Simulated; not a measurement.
Density of states of P2W

```cif
data_structure
_symmetry_space_group_name_H-M 'P 1'
_symmetry_Int_Tables_number 1
_cell_length_a 3.1356
_cell_length_b 3.1356
_cell_length_c 5.2363
_cell_angle_alpha 90.000
_cell_angle_beta 90.000
_cell_angle_gamma 120.000
_cell_volume 44.59
loop_
_atom_site_label
_atom_site_type_symbol
_atom_site_fract_x
_atom_site_fract_y
_atom_site_fract_z
_atom_site_occupancy
W1 W 0.00000 0.00000 0.00000 1
P1 P 0.33333 0.66667 0.32072 1
P2 P 0.66667 0.33333 0.67928 1
```

The runs use the primitive cell with vectors (3.136, 0.000, 0.000), (-1.568, 2.716, 0.000), (0.000, 0.000, 5.236) Å, to which the k mesh refers.

The structure comes from a relaxation in the same program, started in the CdI2 type, and has space group P-3m1. Whether it is a known phase or the ground state wasn't checked.

No spin–orbit coupling, which matters for the heavy atoms here.

Level of theory: DFT, PBE, all-electron LAPW, scalar-relativistic.

Sampling and basis: a Γ-centred 12×12×7 k mesh, Fermi–Dirac smearing of 0.03 eV, basis error target 1 meV/atom, no spin polarisation.

States per eV and cell, averaged over 0.6 eV, from -5.8 to 3.6 eV, with energies (bin centres) from the Fermi level; empty bins are left out. The partial columns, the largest 4 alone, are projections on Löwdin-orthogonalised atomic shells (those that the program's projection atoms carry: the occupied ones and, for some elements, an empty d or f shell; other empty shells have no column), summed over atoms of an element. Weights on diffuse s and p shells depend on that basis and aren't pure angular character.

| E (eV) | total | W 5d | P 3p | P 3s | W 6s |
| --- | --- | --- | --- | --- | --- |
| -5.6 | 1.97 | 0.52 | 1.26 | 0.10 | 0.06 |
| -5.0 | 0.97 | 0.27 | 0.59 | 0.07 | 0.02 |
| -4.4 | 0.78 | 0.22 | 0.48 | 0.04 | 0.02 |
| -3.8 | 1.45 | 0.58 | 0.72 | 0.07 | 0.04 |
| -3.2 | 2.57 | 1.17 | 1.12 | 0.13 | 0.07 |
| -2.6 | 3.44 | 1.62 | 1.50 | 0.18 | 0.03 |
| -2.0 | 2.26 | 1.11 | 0.98 | 0.10 | 0.01 |
| -1.4 | 1.70 | 0.75 | 0.80 | 0.09 | 0.01 |
| -0.8 | 1.22 | 0.58 | 0.53 | 0.06 | 0.00 |
| -0.2 | 1.01 | 0.58 | 0.34 | 0.05 | 0.01 |
| 0.4 | 1.29 | 0.60 | 0.52 | 0.09 | 0.02 |
| 1.0 | 1.48 | 0.63 | 0.66 | 0.11 | 0.02 |
| 1.6 | 1.06 | 0.50 | 0.44 | 0.06 | 0.02 |
| 2.2 | 1.83 | 0.93 | 0.67 | 0.10 | 0.04 |
| 2.8 | 1.89 | 1.09 | 0.57 | 0.08 | 0.05 |
| 3.4 | 2.09 | 1.02 | 0.67 | 0.13 | 0.12 |

Which of the resolved shells contributes most within 0.3 eV of the Fermi level?

W 5d, with 54 % of all states there; P 3p follows with 36 %.

Where is the centre of the filled W 5d states between -14 eV and the top of the filled states?

-3.60 eV from the Fermi level.

Run time: the run behind this (3 atoms in its input) took 55 s of wall time on one thread (processor not recorded). Launch command: `dft run input.yaml --threads 1 --pin off --max-ram 3072MiB --backend cpu --events-out ev --progress --plain --runs-dir out`. The program was a development build.
